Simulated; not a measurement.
input.yaml

```yaml
crystal:
  lattice:
    - [-3.555136, 4.40913, -4.247095]
    - [3.17631, 4.111988, 4.331992]
    - [3.639039, -4.491865, -4.40587]
  atoms:
    - { symbol: Al, position: [0.5432998065, 0.8353004109, 0.8876846474] }
    - { symbol: Al, position: [0.453884622, 0.2162560797, 0.2168849211] }
    - { symbol: Al, position: [0.7840208216, 0.7681826696, 0.533978767] }
    - { symbol: Al, position: [0.539486193, 0.4955554075, 0.0296720911] }
    - { symbol: Si, position: [0.4556968143, 0.9894708043, 0.4321735029] }
    - { symbol: Si, position: [0.7150289891, 0.5428720823, 0.7669579805] }
    - { symbol: Si, position: [0.298452713, 0.5507282668, 0.3602935906] }
    - { symbol: Si, position: [0.7059150765, 0.1795546202, 0.8569411898] }
    - { symbol: Ti, position: [0.2566494401, 0.9519403692, 0.691505613] }
    - { symbol: Ti, position: [0.2614102685, 0.3010764066, 0.5454862353] }
    - { symbol: Ti, position: [0.9912711078, 0.0519176616, 0.0334400854] }
    - { symbol: Ti, position: [0.0084188203, 0.68227576, 0.1878638901] }
    - { symbol: Zn, position: [0.1061739071, 0.3066415519, 0.863873673] }
    - { symbol: Zn, position: [0.9203927102, 0.4233338496, 0.3771077765] }
    - { symbol: Zn, position: [0.8111622369, 0.018186496, 0.3459716837] }
    - { symbol: Zn, position: [0.146848173, 0.685084247, 0.8634232849] }
basis:
  ecutwfc: 420
kpoints:
  mp_grid: { grid: [6, 7, 6] }
hamiltonian:
  xc: pbe
scf:
  occupations: { method: gaussian, width: 0.1 }
  n_extra_bands: 8
output:
  forces: true
  stress: true
  eigenvalues: true
  populations: true
  dos:
    method: { smearing: { sigma: 0.1, scheme: gaussian } }
    projected: true
    de: 0.02
  write_density: true
  write_potential: true
  elf: true
  volumetric_format: npy
```

Command:
```bash
dft run input.yaml --threads 4 --pin off --max-ram 9216MiB --backend cpu --events-out ev --progress --plain --runs-dir out
```

Method: DFT PBE, scalar-relativistic, plane waves, PAW.

Abridged output (iterations and final results):

```
SCF iter   1: F=—  HF=-27970.665564 eV  |F-HF|=—  |Δ(HF+E_count)|=         —  Δρ=4.42e-3  dr2=6.38e-2  ethr=1.77e-3  ⟨swp⟩=6.4  Hψ=39510  notcnv=0
SCF iter   2: F=—  HF=-27970.659646 eV  |F-HF|=—  |Δ(HF+E_count)|=   5.92e-3  Δρ=2.20e-3  dr2=1.60e-2  ethr=5.15e-5  ⟨swp⟩=1.9  Hψ=11410  notcnv=0  defer=1
SCF iter   3: F=—  HF=-27970.657822 eV  |F-HF|=—  |Δ(HF+E_count)|=   1.82e-3  Δρ=1.02e-3  dr2=2.97e-3  ethr=1.29e-5  ⟨swp⟩=2.0  Hψ=14182  notcnv=0  defer=1
SCF iter   4: F=—  HF=-27970.657216 eV  |F-HF|=—  |Δ(HF+E_count)|=   6.06e-4  Δρ=5.05e-4  dr2=4.72e-4  ethr=2.39e-6  ⟨swp⟩=2.0  Hψ=14344  notcnv=0  defer=1
SCF iter   5: F=—  HF=-27970.657023 eV  |F-HF|=—  |Δ(HF+E_count)|=   1.93e-4  Δρ=1.21e-4  dr2=4.02e-5  ethr=3.80e-7  ⟨swp⟩=2.0  Hψ=14235  notcnv=0  defer=1
SCF iter   6: F=—  HF=-27970.656954 eV  |F-HF|=—  |Δ(HF+E_count)|=   6.91e-5  Δρ=4.27e-5  dr2=4.58e-6  ethr=3.25e-8  ⟨swp⟩=2.1  Hψ=14197  notcnv=0  defer=1
SCF iter   7: F=—  HF=-27970.656954 eV  |F-HF|=—  |Δ(HF+E_count)|=   3.51e-7  Δρ=1.11e-5  dr2=3.59e-7  ethr=3.70e-9  ⟨swp⟩=2.1  Hψ=14279  notcnv=0  defer=1
SCF iter   8: F=—  HF=-27970.656954 eV  |F-HF|=—  |Δ(HF+E_count)|=   2.83e-8  Δρ=9.83e-6  dr2=1.41e-7  ethr=8.06e-11  ⟨swp⟩=14.7  Hψ=70395  notcnv=0
SCF iter   9: F=-27970.656954 eV  HF=-27970.656954 eV  |F-HF|=1.55e-8  |Δ(HF+E_count)|=   6.74e-8  Δρ=2.69e-6  dr2=2.17e-8  ethr=8.06e-11  ⟨swp⟩=9.0  Hψ=61726  notcnv=0
SCF 1 converged in 9 iterations: F = -27970.656954 eV  dr2 = 2.17e-8
SCF converged after 9 iterations
Free energy (F): -27970.656954 eV
Harris-Foulkes:  -27970.656954 eV  (|F-HF|=1.55e-8)
Internal energy: -27970.614429 eV  (E = F + TS)
E sigma→0 (E₀):  -27970.635691 eV
Entropy (-TS):   -0.042524 eV (-2.658 meV/atom)
Fermi energy:    10.668394 eV
--- Per-component energies (eV) ---
  E_band       = -403.558245
  E_kinetic    = 1874.226218
  E_local      = -12585.266029  (includes V_loc(G=0)·N_el)
  E_nonlocal   = 2611.899129
  E_hartree    = 5484.657326
  E_xc         = -1327.648870
  E_vxc        = -1010.766557  (∫ρ·V_xc dr)
  E_paw        = -15402.879129  (= ΣΔE_a)
  E_vpaw       = -2262.963822  (= ΣTr[D̂ρ^β])
  E_aug_tail   = -0.000953  (compensation charges beyond the density's cutoff)
  E_ewald      = -8625.602121
  E_smearing   = -0.042524  (= −TS)
--- Forces (eV/Å), atoms counted from 1 ---
  atom   1  Al    -0.04164413     0.00277313    -0.03697454
  atom   2  Al     0.01868221    -0.01009849    -0.00493056
  atom   3  Al     0.00367628    -0.03585040     0.00169790
  atom   4  Al     0.00892499     0.00094880    -0.01093230
  atom   5  Si     0.00284704    -0.00531376     0.00996581
  atom   6  Si     0.00334402     0.00640283     0.00156812
  atom   7  Si    -0.00565631     0.05097166    -0.00580760
  atom   8  Si     0.04455584    -0.00396659     0.00399963
  atom   9  Ti    -0.00120212     0.02069016    -0.00581583
  atom  10  Ti     0.01274794    -0.00887598    -0.00947707
  atom  11  Ti    -0.00699159     0.01223642    -0.02000293
  atom  12  Ti    -0.00986240    -0.01151742     0.00384540
  atom  13  Zn    -0.01161399    -0.00307481     0.03008865
  atom  14  Zn    -0.00344666    -0.01273471    -0.00029484
  atom  15  Zn    -0.01023437     0.00461882     0.02001707
  atom  16  Zn    -0.00411947    -0.00719823     0.02302484
--- Stress (GPa, compression-positive) ---
       -0.161033       0.078714      -0.011478
        0.078714       0.000130       0.176375
       -0.011478       0.176375       0.143155
  P = ⅓ Tr σ = -0.0059 GPa (-0.059 kbar)
--- Band table (eV; the first three rows and the last of 128) ---
  k-point 0: bands = ["-46.0016", "-45.9883", "-45.8708", "-45.8137", "-22.3671", "-22.3334", "-22.3322", "-22.3216", "-22.2910", "-22.2346", "-22.2010", "-22.1860", "-22.1505", "-22.0902", "-22.0402", "-22.0133", "-0.5925", "2.1010", "2.4946", "2.8277", "2.9730", "3.1077", "3.1612", "3.1758", "3.2189", "3.2921", "3.3211", "3.3452", "3.3768", "3.4249", "3.4433", "3.5089", "3.5727", "3.6290", "3.6629", "3.7096", "3.7289", "3.7708", "3.8123", "3.9327", "4.2115", "4.6268", "4.7294", "4.9052", "5.0882", "5.6695", "6.0810", "6.3172", "7.2282", "7.7206", "7.8513", "8.4184", "8.5897", "9.2464", "9.7691", "9.8525", "10.0965", "10.2854", "10.4106", "10.4705", "10.5617", "10.8248", "10.9590", "11.2688 ...
  k-point 1: bands = ["-46.0016", "-45.9883", "-45.8708", "-45.8137", "-22.3672", "-22.3336", "-22.3322", "-22.3219", "-22.2905", "-22.2350", "-22.2012", "-22.1852", "-22.1507", "-22.0895", "-22.0405", "-22.0138", "-0.4803", "1.8475", "2.4119", "2.7966", "2.9449", "3.0978", "3.1619", "3.1812", "3.2221", "3.2977", "3.3227", "3.3377", "3.3964", "3.4363", "3.4683", "3.5169", "3.5719", "3.6334", "3.6514", "3.6863", "3.7348", "3.7626", "3.8413", "3.8914", "4.0638", "4.4604", "4.7222", "5.0380", "5.3810", "5.6758", "6.1436", "6.8641", "7.2737", "7.8232", "8.0656", "8.5488", "8.7981", "9.1124", "9.3525", "9.5541", "9.8834", "10.1694", "10.2804", "10.4468", "10.5141", "10.6555", "10.8242", "11.0839" ...
  k-point 2: bands = ["-46.0016", "-45.9883", "-45.8709", "-45.8136", "-22.3672", "-22.3340", "-22.3320", "-22.3225", "-22.2893", "-22.2359", "-22.2016", "-22.1837", "-22.1510", "-22.0882", "-22.0410", "-22.0147", "-0.1798", "1.3242", "2.3259", "2.6748", "2.8959", "3.0813", "3.1559", "3.1871", "3.2263", "3.2849", "3.2983", "3.3189", "3.3853", "3.4388", "3.4896", "3.5237", "3.5617", "3.5797", "3.6148", "3.6583", "3.7213", "3.7618", "3.7985", "3.8666", "3.9514", "4.2464", "4.8485", "5.5440", "5.8631", "5.9770", "6.4357", "7.1014", "7.7236", "7.9170", "8.1375", "8.4684", "8.6322", "8.8292", "9.1888", "9.4148", "9.5479", "10.0032", "10.2562", "10.3335", "10.5058", "10.5929", "10.8509", "11.0304" ...
  k-point 127: bands = ["-46.0015", "-45.9884", "-45.8709", "-45.8137", "-22.3654", "-22.3323", "-22.3281", "-22.3218", "-22.2882", "-22.2308", "-22.2082", "-22.1905", "-22.1521", "-22.0899", "-22.0408", "-22.0134", "0.1390", "1.0648", "2.0377", "2.4698", "3.0191", "3.0893", "3.1127", "3.1825", "3.2055", "3.2297", "3.3031", "3.3477", "3.3759", "3.4034", "3.4538", "3.4820", "3.5258", "3.5624", "3.6033", "3.6491", "3.6866", "3.7395", "3.7445", "3.8242", "3.9580", "4.1419", "5.0645", "5.4066", "6.4456", "6.8307", "6.9670", "7.3400", "7.6372", "7.9577", "8.0440", "8.6223", "8.6924", "8.9066", "9.0466", "9.3615", "9.4817", "9.6680", "9.8903", "10.1252", "10.1991", "10.3584", "10.6402", "10.7940", ...
--- Löwdin populations: 16 sites ---
  site symbol q [e]
     0     Al      3.4467
     1     Al      3.3690
     2     Al      3.5966
     3     Al      3.3694
     4     Si      4.3124
     5     Si      4.2889
     6     Si      4.4132
     7     Si      4.3195
     8     Ti     11.7525
     9     Ti     11.8104
    10     Ti     11.7884
    11     Ti     11.7506
    12     Zn     10.9518
    13     Zn     10.9397
    14     Zn     10.9378
    15     Zn     10.9933
  spilling = 0.015805 (of n_electrons = 124.000000)
```

Self-consistency was reached.

The run took 98 s on 4 threads of Intel(R) Xeon(R) Platinum 8259CL CPU @ 2.50GHz (Skylake/Cascade Lake), on a shared host, peak memory 1.8 GiB.